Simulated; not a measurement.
# Nb, fcc: geometry optimisation

Level of theory: DFT, r2SCAN, plane waves (500 eV) with PAW, scalar-relativistic. The PAW files were generated under PBE, with cores re-solved for the functional.

k-point mesh 13×13×13, Fermi-Dirac smearing 0.05 eV, starting moments 1.00 μB. Cell and atoms relax.

Starting structure:

```yaml
crystal:
  lattice:
    - [0.0, 2.0791217165, 2.0791217165]
    - [2.0791217165, 0.0, 2.0791217165]
    - [2.0791217165, 2.0791217165, 0.0]
  atoms:
    - { symbol: Nb, position: [0.0, 0.0, 0.0], spin: 1.0 }
hamiltonian:
  xc: r2scan
  pseudopotentials:
    kind: paw
    paw:
      Nb: "pseudopotentials/Nb.paw"
basis:
  ecutwfc: 500
  fft_grid_basis: typed
kpoints:
  mp_grid: { grid: [13, 13, 13], shift: [0, 0, 0] }
magnetization:
  spin_polarized: true
scf:
  occupations: { method: fermi_dirac, width: 0.05 }
relax:
  max_steps: 60
  f_tol: 0.01
  cell: {}
```

Problem. The pressure at the start is 7.3 GPa. By how much does the volume change?

Solution. From 17.98 to 18.71 Å³ per atom, 4.1 %. The final cell has a = 4.214 Å.

Problem. How much energy does the relaxation gain?

Solution. 16.2 meV per atom.

Path of the relaxation (the plane waves are chosen anew near the end, which can shift the energy a little):

```
step  E − E(final) (meV/atom)  V (Å³/atom)  P (GPa)  max force (eV/Å)
   0                    16.20       17.975     7.32             0.000
   1                     0.81       18.806    -0.90             0.000
   2                     0.47       18.711    -0.05             0.000
   3                     0.00       18.711    -0.04             0.000
```

Problem. Which magnetic state does it end in?

Solution. non-magnetic.

Cost: a run of the r2SCAN relaxation behind this needed 17 s of wall time on 2 threads of Arm Neoverse V2, with a peak memory of 0.35 GiB. The command was `dft run input.yaml --threads 2 --pin off --max-ram 6144MiB --backend cpu --events-out ev --progress --plain --runs-dir out`. The host was shared, and the program was a development build.
